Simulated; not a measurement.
The calculation used an electronic-structure code, DFT PBE, scalar-relativistic, plane waves, PAW. All cells share a 420 eV cutoff and Γ-centred k meshes spaced at most about 0.3 Å⁻¹ (about 0.25 or finer for metals, 2π included). No spin polarisation.

Temperature and zero-point effects are left out.

Question: Which of these relaxed structures of In₂GaAs₃ is the lowest in energy?
A.

```cif
data_structure
_symmetry_space_group_name_H-M 'P3m1'
_symmetry_Int_Tables_number 156
_cell_length_a 4.2728
_cell_length_b 4.2728
_cell_length_c 10.4922
_cell_angle_alpha 90.000
_cell_angle_beta 90.000
_cell_angle_gamma 120.000
_cell_volume 165.89
loop_
_atom_site_label
_atom_site_type_symbol
_atom_site_symmetry_multiplicity
_atom_site_Wyckoff_symbol
_atom_site_fract_x
_atom_site_fract_y
_atom_site_fract_z
_atom_site_occupancy
In1 In 1 b 0.33333 0.66667 0.00533 1
In2 In 1 c 0.66667 0.33333 0.66029 1
Ga1 Ga 1 a 0.00000 0.00000 0.33273 1
As1 As 1 b 0.33333 0.66667 0.75117 1
As2 As 1 c 0.66667 0.33333 0.40486 1
As3 As 1 a 0.00000 0.00000 0.09563 1
```

B.

```cif
data_structure
_symmetry_space_group_name_H-M 'R-3m:H'
_symmetry_Int_Tables_number 166
_cell_length_a 5.7536
_cell_length_b 5.7536
_cell_length_c 16.1055
_cell_angle_alpha 90.000
_cell_angle_beta 90.000
_cell_angle_gamma 120.000
_cell_volume 461.72
loop_
_atom_site_label
_atom_site_type_symbol
_atom_site_symmetry_multiplicity
_atom_site_Wyckoff_symbol
_atom_site_fract_x
_atom_site_fract_y
_atom_site_fract_z
_atom_site_occupancy
In1 In 6 c 0.00000 0.00000 0.81595 1
Ga1 Ga 3 a 0.00000 0.00000 0.00000 1
As1 As 9 e 0.50000 0.00000 0.00000 1
```

C.

```cif
data_structure
_symmetry_space_group_name_H-M 'Cmc2_1'
_symmetry_Int_Tables_number 36
_cell_length_a 12.7751
_cell_length_b 7.3778
_cell_length_c 6.9966
_cell_angle_alpha 90.000
_cell_angle_beta 90.000
_cell_angle_gamma 90.000
_cell_volume 659.44
loop_
_atom_site_label
_atom_site_type_symbol
_atom_site_symmetry_multiplicity
_atom_site_Wyckoff_symbol
_atom_site_fract_x
_atom_site_fract_y
_atom_site_fract_z
_atom_site_occupancy
In1 In 8 b 0.33610 0.16903 0.50058 1
Ga1 Ga 4 a 0.50000 0.66083 0.49903 1
As1 As 4 a 0.50000 0.64972 0.85844 1
As2 As 8 b 0.34181 0.17577 0.88318 1
```

Answer: C. The next of these, A, lies 10 meV/atom higher. Forms: C Cmc2_1; A P3m1; B R-3m. Counting As atoms around Ga and In (those within 1.25 times the shortest such distance or 1.15 times the sum of covalent radii; the shortest distance is added where it is long for a bond): C has In 4, Ga 4; A has In 4, Ga 4; B has In 3, Ga 6 from 2.9 Å. All come from invented guesses.

The k mesh leaves some 4 meV/atom of noise in the energy of each metallic cell. Cells relaxed within their symmetry can be saddle points. Some types were kept out of the candidates beforehand, so the set may lack a known form.
